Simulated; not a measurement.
## Equation of state of vanadium, hcp

Computed with DFT, PBE, plane waves (420 eV) with PAW, scalar-relativistic.

The cell is scaled uniformly from the relaxed one, with fractional coordinates and shape fixed. Energies are extrapolated to zero smearing, pressures are those at the given smearing. Magnetic state: spin not included.

```
V (Å³/atom)  E − E₀ (meV/atom)  P (GPa)
     12.201              127.3    28.10
     12.755               51.6    16.86
     13.310               11.3     7.62
     13.864                0.0     0.03
     14.419               12.7    -6.22
     14.974               45.0   -11.34
     15.528               93.4   -15.53
```

(1) Fit a third-order Birch-Murnaghan equation.

Answers

(1) V₀ = 13.83 Å³/atom, B₀ = 173 GPa, B₀′ = 3.9.

Time and hardware: 7 timed runs behind this (PBE equation of state; inputs of 2 atoms) took 3.2 to 5.6 s of wall time each (median 4.8 s), on one thread (processor not recorded). The program was a development build.
